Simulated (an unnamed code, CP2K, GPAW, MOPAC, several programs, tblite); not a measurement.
## In2PN (ordering on wurtzite) from semi-empirical methods to plane-wave DFT

In2PN, ordered on the wurtzite lattice (P3m1) with 4 atoms a cell, relaxed with r2SCAN in the unnamed code, was computed with several methods. It is trigonal, P3m1 (No. 156); conventional cell a = 3.842 Å, c = 6.376 Å, 20.37 Å³ an atom. N has 4 In at 2.17–2.29 Å; P has 4 In at 2.46–2.55 Å; In has 1 N at 2.17 Å and 3 P at 2.46 Å; In has 3 N at 2.29 Å and 1 P at 2.55 Å. The calculation is spin-unpolarised, and the structure need not be a phase that has been made.

```
N P In
1.0
     3.84183    0.00000    0.00000
    -1.92092    3.32712    0.00000
     0.00000    0.00000    6.37564
N P In
1 1 2
Direct
  0.66667 0.33333 0.00174
  0.33333 0.66667 0.49373
  0.66667 0.33333 0.66123
  0.33333 0.66667 0.09330
```

Gaps and times are for a single point on this cell; volume and bulk modulus come from each method's own relaxation or energy curve at fixed shape, which is too stiff where a cell has free coordinates or axes. Times are rough, from shared hosts (Arm Neoverse V1), and each method has its own mesh and cell size. A double dagger marks a value from a curve with shape and coordinates held. PM6 (MOPAC), PM7 (MOPAC), GFN2-xTB (tblite) treat a cluster of cells at its zone centre, which samples few k points: where these miss a band edge, the gap comes out too large for that reason alone. Gaps from k meshes are read at a limited set of points (mesh, symmetry points, PBE's band edges), so each method's own least gap may be somewhat smaller. xTB and the PM methods were fitted mostly to molecules, and can miss a solid's gap by electronvolts. Minimal bases can be far off for gaps. d marks a direct gap, i an indirect one (no mark: not told apart), a dash a value that wasn't computed or didn't pass its checks.

```
                              method              kind      gap (eV)  own volume (Å³/atom)  bulk modulus (GPa)  atoms computed  processor time
light PBE (260 eV and a coarse mesh)  light plane-wave  overlap 0.20                     –                   –               4           3.2 s
                         PM7 (MOPAC)    semi-empirical          6.69                     –                   –              72
                         PM6 (MOPAC)    semi-empirical          6.64                     –                   –              72
                   GFN2-xTB (tblite)     tight binding             0                20.70‡                 61‡              72
                      PBE/SZV (CP2K)       small basis             0                22.12‡                 75‡               4
                                 PBE         semilocal  overlap 0.20                 20.98                 80‡               4            17 s
              PBE/single zeta (GPAW)       small basis  overlap 0.10                     –                   –               4
                              r2SCAN         semilocal  overlap 0.17                 20.37                 92‡               4            40 s
                     PBE/DZVP (CP2K)       small basis  overlap 0.21                21.23‡                 80‡               4
```

Volumes against r2SCAN's: PBE +3.0 %.

Runs without a result: GFN1-xTB (tblite) (single point).

With PBE and r2SCAN the bands overlap or touch, or nearly. Semilocal functionals can close a real gap, so this doesn't show a metal; small gaps of other methods may in turn close between the points read or with spin-orbit coupling, and the solid may be a semimetal.

No spin-orbit coupling is included; it can move band edges with weight on the heavy atoms by tenths of an eV.
